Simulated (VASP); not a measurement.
VASP 6.6.1 run: HgS

INCAR

```
LCHARG = .FALSE.
NBANDS = 16
NSW = 40
PREC = Accurate
ISMEAR = -1
SIGMA = 0.02
ENCUT = 600
PSTRESS = 500
ALGO = Normal
LASPH = .TRUE.
NELM = 55
LWAVE = .FALSE.
EDIFF = 1E-7
ISIF = 3
GGA = PE
IBRION = 2
EDIFFG = -5E-3
LREAL = .FALSE.
```

KPOINTS

```
KPOINTS created by Atomic Simulation Environment
0
Gamma
8 8 8
0 0 0
```

POSCAR

```
Hg S
 1.0000000000000000
     0.0000000000000000    2.6763649079000000    2.6763649079000000
     2.6763649079000000    0.0000000000000000    2.6763649079000000
     2.6763649079000000    2.6763649079000000    0.0000000000000000
 Hg  S
   1   1
Cartesian
  0.0000000000000000  0.0000000000000000  0.0000000000000000
  1.3381824539500000  1.3381824539500000  1.3381824539500000
```

The recommended PBE PAW datasets give the neutral cell 18 valence electrons.

Command

```
mpirun -np 1 vasp_std
```

OSZICAR

```
N       E                     dE             d eps       ncg     rms          rms(c)
DAV:   1     0.127689904901E+03    0.12769E+03   -0.10144E+04   936   0.120E+03
DAV:   2     0.592788324763E+00   -0.12710E+03   -0.11875E+03  1088   0.276E+02
DAV:   3    -0.366314508587E+01   -0.42559E+01   -0.42451E+01  1184   0.521E+01
DAV:   4    -0.368720880880E+01   -0.24064E-01   -0.24061E-01  1112   0.401E+00
DAV:   5    -0.368744729868E+01   -0.23849E-03   -0.23849E-03  1176   0.397E-01    0.204E+01
DAV:   6    -0.317783550484E+01    0.50961E+00   -0.74657E-01  1344   0.135E+01    0.142E+01
DAV:   7    -0.315190834298E+01    0.25927E-01   -0.30174E-01  1200   0.426E+00    0.374E+00
DAV:   8    -0.314604969743E+01    0.58586E-02   -0.41312E-02  1128   0.275E+00    0.517E-01
DAV:   9    -0.314576186314E+01    0.28783E-03   -0.42752E-03  1128   0.813E-01    0.942E-02
DAV:  10    -0.314577861286E+01   -0.16750E-04   -0.14186E-04  1184   0.156E-01    0.409E-02
...
   6 F= 0.87686909E+01 E0= 0.87687657E+01  d E =0.537228E-04
       N       E                     dE             d eps       ncg     rms          rms(c)
DAV:   1    -0.269886381016E+01    0.16376E-01   -0.55038E-03   984   0.931E-01    0.133E-01
DAV:   2    -0.269856846446E+01    0.29535E-03   -0.53045E-04   976   0.383E-01    0.795E-02
DAV:   3    -0.269853759643E+01    0.30868E-04   -0.58436E-05  1184   0.896E-02    0.622E-02
DAV:   4    -0.269853606970E+01    0.15267E-05   -0.79419E-06  1064   0.241E-02    0.109E-02
DAV:   5    -0.269853653159E+01   -0.46189E-06   -0.10100E-06  1208   0.189E-02    0.438E-03
DAV:   6    -0.269853668954E+01   -0.15795E-06   -0.22283E-07   776   0.502E-03    0.221E-03
DAV:   7    -0.269853670075E+01   -0.11209E-07   -0.45570E-09   472   0.663E-04
   7 F= 0.87686292E+01 E0= 0.87687040E+01  d E =-.796983E-05
```

From OUTCAR

```
k-points           NKPTS =     29   k-points in BZ     NKDIM =     29   number of bands    NBANDS=     16

   NELECT =      18.0000    total number of electrons

   dimension x,y,z NGX =    30 NGY =   30 NGZ =   30
   dimension x,y,z NGXF=    60 NGYF=   60 NGZF=   60

  energy-cutoff  :      600.00
  volume of cell :       36.74
      direct lattice vectors                 reciprocal lattice vectors
     0.000000000  2.638693172  2.638693172    -0.189487738  0.189487738  0.189487738
     2.638693172  0.000000000  2.638693172     0.189487738 -0.189487738  0.189487738
     2.638693172  2.638693172  0.000000000     0.189487738  0.189487738 -0.189487738

 k-points in reciprocal lattice and weights: KPOINTS created by Atomic Simulation Env
   0.00000000  0.00000000  0.00000000       0.002
   0.12500000  0.00000000  0.00000000       0.016
   0.25000000  0.00000000  0.00000000       0.016
   0.37500000  0.00000000  0.00000000       0.016
   0.50000000  0.00000000  0.00000000       0.008
   0.12500000  0.12500000  0.00000000       0.012
   0.25000000  0.12500000  0.00000000       0.047
   0.37500000  0.12500000  0.00000000       0.047
   ...

 E-fermi :   6.0909

 k-point     1 :       0.0000    0.0000    0.0000
  band No.  band energies     occupation
      1     -10.2938      2.00000
      2      -3.7234      2.00000
      3      -3.7234      2.00000
      4      -3.7234      2.00000
      5      -2.0520      2.00000
      6      -2.0520      2.00000
      7       5.9424      1.99881
      8       6.0770      1.33374
      9       6.0770      1.33374
     10       6.0770      1.33373
     11      11.3081      0.00000
     12      11.3081      0.00000
     13      11.3081      0.00000
     14      17.0576      0.00000
     15      17.8349      0.00000
     16      17.8349      0.00000

 k-point     2 :       0.1250    0.0000    0.0000
  band No.  band energies     occupation
      1     -10.1576      2.00000
      2      -3.7209      2.00000
      3      -3.6589      2.00000
      4      -3.6589      2.00000
      5      -2.0605      2.00000
      6      -2.0605      2.00000
      7       4.4468      2.00000
      8       5.8036      2.00000
      9       5.8036      2.00000
     10       7.0259      0.00000
     11      11.0403      0.00000
     12      11.6189      0.00000
     13      11.6189      0.00000
     14      17.0411      0.00000
     15      17.0411      0.00000
     16      17.8052      0.00000

 k-point     3 :       0.2500    0.0000    0.0000
  band No.  band energies     occupation
      1      -9.8169      2.00000
      2      -3.5887      2.00000
      3      -3.5180      2.00000
      4      -3.5180      2.00000
      5      -2.0443      2.00000
      6      -2.0443      2.00000
      7       2.3195      2.00000
      8       5.1826      2.00000
      9       5.1826      2.00000
     10       7.5772      0.00000
     11      11.3878      0.00000
     12      12.1646      0.00000
     13      12.1646      0.00000
     14      16.6713      0.00000
     15      16.6713      0.00000
     16      17.0539      0.00000

 ...

  Total       11.4696843     11.4696843     11.4696843     -0.0000000     -0.0000000      0.0000000
  in kB      500.1098054    500.1098054    500.1098054     -0.0000000     -0.0000000      0.0000000
  external PRESSURE =       0.1098054 kB  Pullay stress =     500.0000000 kB

 POSITION                                       TOTAL-FORCE (eV/Angst)
 -----------------------------------------------------------------------------------
      0.00000      0.00000      0.00000        -0.000000     -0.000000      0.000000
      1.31935      1.31935      1.31935         0.000000      0.000000     -0.000000
 -----------------------------------------------------------------------------------
    total drift:                               -0.000000     -0.000000     -0.000000

  FREE ENERGIE OF THE ION-ELECTRON SYSTEM (eV)
  ---------------------------------------------------
  free  energy   TOTEN  =        -2.6985367008 eV

  energy  without entropy=       -2.6983871481  energy(sigma->0) =       -2.69846192
```

```tsv
ionic step	ΔH (meV/atom)	volume (Å³)	largest force (eV/Å)	pressure (GPa)	electronic steps
1	0.0	38.34	0.000	40.12	14
2	252.2	32.15	0.000	93.07	11
3	-25.4	36.83	0.000	49.43	12
4	-25.5	36.76	0.000	49.93	7
5	-25.5	36.73	0.000	50.14	6
6	-25.4	36.80	0.000	49.63	7
7	-25.5	36.74	0.000	50.01	7
```

It converged. Results: relaxed cell vector lengths 3.732, 3.732, 3.732 Å; relaxed cell volume 36.74 Å³.

On sound settings the PBE relaxation ends at 54.04 Å³.

The run took about 47 s on one core of a shared host (Intel Xeon 6975P-C) and held 0.19 GiB at most.
